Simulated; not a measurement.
Method: DFT PBE, scalar-relativistic, plane waves, PAW. All cells share a 420 eV cutoff and Γ-centred k meshes spaced at most about 0.3 Å⁻¹ (about 0.25 or finer for metals, 2π included). Spin is collinear in cells that carry moments; the others ran without spin or lost their moments.

Temperature and zero-point effects are left out.

Two forms of NbAl2F3 were relaxed alike.

1. (parallel moments up to 1.3 μB) Space group P-6m2 (No. 187), hexagonal, a = 4.242 Å, c = 6.025 Å. Al on its first site is surrounded by 2 F at 1.88 Å and 3 Al at 2.45 Å; Al on its second site has 3 Al at 2.45 Å, 2 Nb at 3.01 Å and 6 F at 3.09 Å; Nb has 3 F at 2.45 Å, 6 F at 2.70 Å and 2 Al at 3.01 Å; F on a site of symmetry 3m has 1 Al at 1.88 Å, 1 F at 2.27 Å, 3 Nb at 2.70 Å, 3 F at 2.70 Å and 3 Al at 3.09 Å; F on a site of symmetry -6m2 is surrounded by 3 Nb at 2.45 Å and 6 F at 2.70 Å.

2. (no moments) Space group R-3m (No. 166), trigonal, a = 4.883 Å, c = 11.822 Å. Around Al lie 3 F at 2.08 Å and 3 Nb at 2.85 Å; Nb is surrounded by 6 F at 2.42 Å and 6 Al at 2.85 Å; F has 2 Al at 2.08 Å, 2 Nb at 2.42 Å and 4 F at 2.44 Å.

Question: Which would you expect to be lower, and how large is the difference?

Answer: Cell 2 is lower, by 0.45 eV/atom. Cell 1 has space group P-6m2 (No. 187), 15.6 Å³/atom and no gap on its mesh; cell 2 has space group R-3m (No. 166), 13.6 Å³/atom and no gap. Counting F atoms around Al and Nb (those within 1.25 times the shortest such distance or 1.15 times the sum of covalent radii, 1.27 where that leaves under three; a plus sign parts nearer from farther groups; the shortest distance is added where it exceeds 1.18 times the sum of covalent radii; a slash parts the counts of unlike sites), cell 1 has Nb 3+6, Al 2/6 from 3.1 Å and cell 2 has Nb 6, Al 3. Their magnetic states differ too. The denser one is the lower, and pressure would at first widen the difference. Both come from invented guesses.

A magnetic state wasn't ruled out in cells without spin, among them R-3m. The magnetic state reached may not be the lowest. Cells relaxed within their symmetry can be saddle points. Some candidate types were left out of the draw beforehand, so a known form may be missing.
